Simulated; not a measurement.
**Energy ranking of CaRu2O5 structures**

All numbers below come from DFT PBE, scalar-relativistic, plane waves, PAW. All cells share a 420 eV cutoff and Γ-centred k meshes spaced at most about 0.3 Å⁻¹ (about 0.25 or finer for metals, 2π included). Spin is collinear in cells that carry moments; the others ran without spin or lost their moments.

Energies over the elements count from the elements' standard structures at the same level (O₂ as a molecule), with no fitted energy shifts.

Temperature and zero-point effects are left out. The comparison covers the computed candidates alone. Weakly bound directions are ill-defined at this level, which has no dispersion term (P-3m1), and this can change margins and order among such cells. A magnetic state wasn't ruled out in cells without spin, among them P-3m1. The magnetic state reached may not be the lowest.

Invented guesses were relaxed alike, and ends that match in structure, energy and magnetic state were merged. ΔE counts from the first row. Coordination counts O atoms around Ca and Ru (those within 1.25 times the shortest such distance or 1.15 times the sum of covalent radii; a plus sign parts nearer from farther groups; the shortest distance is added where it is long for a bond). The ends were matched against large subsets of the Crystallography Open Database and the Materials Project, so a missing match doesn't prove that a structure is unreported.

```
#  reached from  type and space group  atoms  Å³/atom           coordination  ΔE (meV/atom)  gap on mesh (eV)           moments  in databases
1   random cell      P4/mmm (No. 123)      8     13.6           Ca 8, Ru 2+2              0              0.00  parallel, 0.4 μB      no match
2   random cell       P-3m1 (No. 164)      8     20.2           Ca 6, Ru 1+3            334              0.00              none      no match
3   random cell      P6/mmm (No. 191)      8     17.7  Ca 6 from 3.3 Å, Ru 5            512              0.00  parallel, 0.2 μB      no match
```

The lowest: Space group P4/mmm (No. 123), tetragonal, a = 4.106 Å, c = 6.431 Å. Ca is surrounded by 8 O at 2.50 Å; Ru has 2 O at 1.79 Å and 2 O at 2.05 Å; around O on a site of symmetry 4/mmm lie 4 Ru at 2.05 Å; O on a site of symmetry 2mm has 1 Ru at 1.79 Å and 2 Ca at 2.50 Å. Its energy over the elements is −1.17 eV/atom. A negative formation energy is needed for stability but isn't enough: competing phases decide. An observed structure of this formula, if there is one, may be missing.

```cif
data_structure
_symmetry_space_group_name_H-M 'P 1'
_symmetry_Int_Tables_number 1
_cell_length_a 4.1057
_cell_length_b 4.1057
_cell_length_c 6.4309
_cell_angle_alpha 90.000
_cell_angle_beta 90.000
_cell_angle_gamma 90.000
_cell_volume 108.41
loop_
_atom_site_label
_atom_site_type_symbol
_atom_site_fract_x
_atom_site_fract_y
_atom_site_fract_z
_atom_site_occupancy
Ca1 Ca 0.50000 0.50000 0.50000 1
Ru1 Ru 0.50000 0.00000 0.00000 1
Ru2 Ru 0.00000 0.50000 0.00000 1
O1 O 0.50000 0.50000 0.00000 1
O2 O 0.00000 0.50000 0.72219 1
O3 O 0.50000 0.00000 0.27781 1
O4 O 0.00000 0.50000 0.27781 1
O5 O 0.50000 0.00000 0.72219 1
```

The second: Space group P-3m1 (No. 164), trigonal, a = 5.287 Å, c = 6.670 Å. Around Ca lie 6 O at 2.64 Å and 6 Ru at 3.28 Å; Ru is surrounded by 1 O at 1.67 Å, 3 O at 1.94 Å and 3 Ca at 3.28 Å; around O on a site of symmetry 3m lies 1 Ru at 1.67 Å; around O on a site of symmetry 2/m lie 2 Ru at 1.94 Å, 4 O at 2.64 Å and 2 Ca at 2.64 Å. Counting O atoms around Ca and Ru, the first has Ca 8, Ru 2+2 and the second has Ca 6, Ru 1+3. Cells relaxed within their symmetry can be saddle points.

```
Ca Ru O
1.0
     5.28725    0.00000    0.00000
    -2.64363    4.57889    0.00000
     0.00000    0.00000    6.67004
Ca Ru O
1 2 5
Direct
  0.00000 0.00000 0.50000
  0.33333 0.66667 0.31987
  0.66667 0.33333 0.68013
  0.33333 0.66667 0.06901
  0.66667 0.33333 0.93099
  0.50000 0.00000 0.50000
  0.00000 0.50000 0.50000
  0.50000 0.50000 0.50000
```

Some candidate types were left out of the draw beforehand, so a known form may be missing.
